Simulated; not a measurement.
# SmSc2As3: competing structures

The calculation used DFT PBE, scalar-relativistic, plane waves, PAW, and for the lanthanide a 4f-in-core norm-conserving potential. Settings: cutoff 690 eV, Γ-centred meshes spaced at most about 0.3 Å⁻¹, and about 0.25 Å⁻¹ or finer for metals (2π included), Gaussian smearing. No spin polarisation.

Energies over the elements count from the elements' standard structures at the same level, with no fitted energy shifts.

Temperature and zero-point effects are left out. The comparison covers the computed candidates alone. The reference form of As is held partly by dispersion forces, which this level lacks.

Invented guesses were relaxed alike, and ends that match in structure were merged. ΔE counts from the first row. Coordination counts As atoms around Sc and Sm (those within 1.25 times the shortest such distance or 1.15 times the sum of covalent radii, 1.27 where that leaves under three; a plus sign parts nearer from farther groups; the shortest distance is added where it exceeds 1.18 times the sum of covalent radii). The ends were matched against large subsets of the Crystallography Open Database and the Materials Project, so a missing match doesn't prove that a structure is unreported.

```tsv
#	reached from	type and space group	atoms	Å³/atom	coordination	ΔE (meV/atom)	gap on mesh (eV)	in databases
1	Ti2CuSb3 type (P-4m2)	P-4m2 (No. 115)	6	22.0	Sm 4+4, Sc 5	0	0.00	no match
2	TmB2Ir3 type (P6/mmm)	P6/mmm (No. 191)	6	23.3	Sm 12 from 3.8 Å, Sc 6	329	0.00	no match
3	random cell	P6/mmm (No. 191)	6	41.1	Sm 6, Sc 1	1696	0.00	no match
```

The lowest: Space group P-4m2 (No. 115), tetragonal, a = 3.982 Å, c = 8.332 Å. Sm has 4 As at 2.82 Å, 4 As at 3.32 Å and 4 Sc at 3.57 Å; Sc is surrounded by 5 As at 2.71–2.83 Å, 2 As at 3.57 Å and 2 Sm at 3.57 Å; around As on a site of symmetry 2mm lie 5 Sc at 2.71–2.83 Å, 2 As at 3.32 Å and 2 Sm at 3.32 Å; As on a site of symmetry -4m2 is surrounded by 4 Sm at 2.82 Å and 4 As at 3.32 Å. Its energy over the elements is −1.10 eV/atom. A negative formation energy is needed for stability but isn't enough: competing phases decide. An observed structure of this formula, if there is one, may be missing.

```cif
data_structure
_symmetry_space_group_name_H-M 'P-4m2'
_symmetry_Int_Tables_number 115
_cell_length_a 3.9819
_cell_length_b 3.9819
_cell_length_c 8.3318
_cell_angle_alpha 90.000
_cell_angle_beta 90.000
_cell_angle_gamma 90.000
_cell_volume 132.11
loop_
_atom_site_label
_atom_site_type_symbol
_atom_site_symmetry_multiplicity
_atom_site_Wyckoff_symbol
_atom_site_fract_x
_atom_site_fract_y
_atom_site_fract_z
_atom_site_occupancy
Sm1 Sm 1 a 0.00000 0.00000 0.00000 1
Sc1 Sc 2 g 0.00000 0.50000 0.64391 1
As1 As 2 g 0.00000 0.50000 0.31823 1
As2 As 1 b 0.50000 0.50000 0.00000 1
```

The second: Space group P6/mmm (No. 191), hexagonal, a = 6.544 Å, c = 3.767 Å. Around Sm lie 2 Sm at 3.77 Å, 12 As at 3.78 Å and 6 Sc at 3.78 Å; Sc is surrounded by 6 As at 2.67 Å, 5 Sc at 3.77–3.78 Å and 3 Sm at 3.78 Å; around As lie 4 Sc at 2.67 Å, 4 As at 3.27 Å, 2 As at 3.77 Å and 4 Sm at 3.78 Å. Counting As atoms around Sc and Sm, the first has Sm 4+4, Sc 5 and the second has Sm 12 from 3.8 Å, Sc 6. Cells relaxed within their symmetry can be saddle points.

Space group P6/mmm (No. 191). a = 6.544 Å, b = 6.544 Å, c = 3.767 Å, α = 90.00°, β = 90.00°, γ = 120.00°
| atom | site | symmetry | x | y | z |
| --- | --- | --- | --- | --- | --- |
| Sm | 1b | 6/mmm | 0.0000 | 0.0000 | 0.5000 |
| Sc | 2d | -6m2 | 0.3333 | 0.6667 | 0.5000 |
| As | 3f | mmm | 0.0000 | 0.5000 | 0.0000 |

Some types were kept out of the candidates beforehand, so the set may lack a known form.

The lanthanide is trivalent by construction, without f bands, f moments or other valences. The reference runs of the other elements, and any phases without the lanthanide, used 420 eV, which shifts energies against them by under 10 meV/atom. The lanthanide's reference is the lowest of its hcp, dhcp and fcc cells.
